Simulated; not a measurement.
Ordered cells of (Cd,Hg)Te on the zincblende lattice and the end members CdTe and HgTe in the same lattice type (35.29 and 35.58 Å³ an atom), all relaxed with r2SCAN in a PAW code; x is the share of Hg. No spin polarisation and no zero-point or thermal terms; whether a cell exists isn't addressed.

- CdHgTe2 (R3m, 4 atoms): space group R3m (No. 160), trigonal; conventional cell a = 4.647 Å, c = 22.709 Å, 35.39 Å³ an atom. Around Cd lie 4 Te at 2.84 Å; around Hg lie 4 Te at 2.85 Å; around Te lie 3 Cd at 2.84 Å and 1 Hg at 2.85 Å; around Te lie 1 Cd at 2.84 Å and 3 Hg at 2.85 Å.
- CdHgTe2 (P-4m2, 4 atoms): the symmetry is P-4m2 (No. 115, tetragonal); a = 4.648 Å, c = 6.549 Å in the conventional setting, 35.38 Å³ an atom. Cd has 4 Te at 2.84 Å; Te has 2 Cd at 2.84 Å and 2 Hg at 2.85 Å; Hg has 4 Te at 2.85 Å.

(1) How far does each cell lie from the end members in energy and in volume?

Results:

(1)
```csv
cell,x,energy above the end members (meV/atom),volume against the straight line (%)
"CdHgTe2 (R3m, 4 atoms)",0.500,+2,-0.1
"CdHgTe2 (P-4m2, 4 atoms)",0.500,+3,-0.2
```
The energies are static r2SCAN values for these orderings, counted from the weighted end members.

Time and hardware: 17 timed runs behind this (inputs of 2 to 4 atoms) took 2.2 to 95 s of wall time each (median 18 s), on 2 to 4 threads of various Arm Neoverse and Intel Xeon processors. Among them: r2SCAN single point (4 runs), 2.5 to 31 s each; r2SCAN relaxation (4 runs), 6.8 to 95 s each. This isn't a like-for-like benchmark. The hosts were shared, and the program was a development build.
